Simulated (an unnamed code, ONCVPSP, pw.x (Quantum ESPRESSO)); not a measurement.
## What a changed setting does to a pw.x run (fcc Mo)

Potential: optimised norm-conserving Vanderbilt (ONCV), ONCVPSP 4.0.1.1 (patched build), PBE; core [Ar] 3d10, reference 4s2 4p6 4d5; waves: 4s: rc 1.70 bohr, ncon 4, nbas 7, qcut 9.3 1/bohr, 2 projectors, debl 2.5 Ha; 4p: rc 1.45 bohr, ncon 5, nbas 9, qcut 11.2 1/bohr, 2 projectors, debl 0.8 Ha; 4d: rc 1.55 bohr, ncon 4, nbas 7, qcut 5.2 1/bohr, 1 projector; local part: polynomial inside 1.25 bohr (lpopt 3, dvloc0 0 Ha); core correction: Teter function, fcfact 4.75, rcfact 1.65. In the s channel the program set the typed energies aside and used -2.613, 0.250 Ha. In the p channel the program set the typed energies aside and used -1.664, 0.250 Ha.

The reference run (k-mesh 14³, cutoffs 160/640 Ry, Fermi–Dirac 0.01 Ry, mixing_beta 0.4, conv_thr 1e-9, no spin) gives 0.81 GPa at 16.027 Å³/atom, where all-electron LAPW gives 0.44 GPa. This run, with its own iteration cap, changes input_dft to sla+noc, a wrong or extreme entry chosen on purpose.

```
&control
  calculation='scf', prefix='x', pseudo_dir='./', outdir='./tmp', tstress=.true., disk_io='none'
/
&system
  ibrav=0, nat=1, ntyp=1, ecutwfc=160, ecutrho=640, nbnd=15,
  occupations='smearing', smearing='fd', degauss=0.01, input_dft='sla+noc'
/
&electrons
  conv_thr=1e-09, mixing_beta=0.4, electron_maxstep=70
/
ATOMIC_SPECIES
Mo 1.0 Mo.UPF
CELL_PARAMETERS angstrom
  0.00000000 2.00112437 2.00112437
  2.00112437 0.00000000 2.00112437
  2.00112437 2.00112437 0.00000000
ATOMIC_POSITIONS crystal
Mo 0.0000 0.0000 0.0000
K_POINTS automatic
14 14 14 0 0 0
```

```bash
pw.x < Mo.scf.in > Mo.scf.out
```

How does the run end?

It converges in 9 iterations; the free energy moves by +43.14 eV/atom and the pressure by -0.93 GPa. The functional is no longer that of the file, so the result is not meaningful.

```
Exchange-correlation= SLA+NOC
     Message from routine setup:
     using ibrav=0 with symmetry is DISCOURAGED, use correct ibrav instead
     lattice parameter (alat)  =       5.3480  a.u.
     unit-cell volume          =     108.1556 (a.u.)^3
     number of electrons       =        14.00
     number of Kohn-Sham states=           15
     kinetic-energy cutoff     =     160.0000  Ry
     charge density cutoff     =     640.0000  Ry
     scf convergence threshold =      1.0E-09
     Exchange-correlation= SLA+NOC
     number of k points=   104  Fermi-Dirac smearing, width (Ry)=  0.0100
     iteration #  1     ecut=   160.00 Ry     beta= 0.40
     total energy              =    -147.25976181 Ry
     estimated scf accuracy    <       1.48340075 Ry
     iteration #  2     ecut=   160.00 Ry     beta= 0.40
     total energy              =    -147.34355024 Ry
     estimated scf accuracy    <       0.11256477 Ry
     iteration #  3     ecut=   160.00 Ry     beta= 0.40
     total energy              =    -147.37199357 Ry
     estimated scf accuracy    <       0.00257729 Ry
     [... 3 iterations left out ...]
     iteration #  7     ecut=   160.00 Ry     beta= 0.40
     total energy              =    -147.37257711 Ry
     estimated scf accuracy    <       0.00000014 Ry
     iteration #  8     ecut=   160.00 Ry     beta= 0.40
     total energy              =    -147.37257712 Ry
     estimated scf accuracy    <       0.00000001 Ry
     iteration #  9     ecut=   160.00 Ry     beta= 0.40
     the Fermi energy is    21.8006 ev
!    total energy              =    -147.37257713 Ry
     estimated scf accuracy    <          9.8E-10 Ry
     smearing contrib. (-TS)   =      -0.00574051 Ry
     The total energy is F=E-TS. E is the sum of the following terms:
     one-electron contribution =     -17.01526543 Ry
     hartree contribution      =      17.78585058 Ry
     xc contribution           =     -29.32019732 Ry
     ewald contribution        =    -118.81722445 Ry
     convergence has been achieved in   9 iterations
          total   stress  (Ry/bohr**3)                   (kbar)     P=       -1.17
     Message from routine punch:
     Nothing written, as per user request (disk_io='none')
```

The run took about 3 min on one core of a shared host (Neoverse-N1, 64 threads, 124 GiB, load 61).

Quantum ESPRESSO was version 7.5.
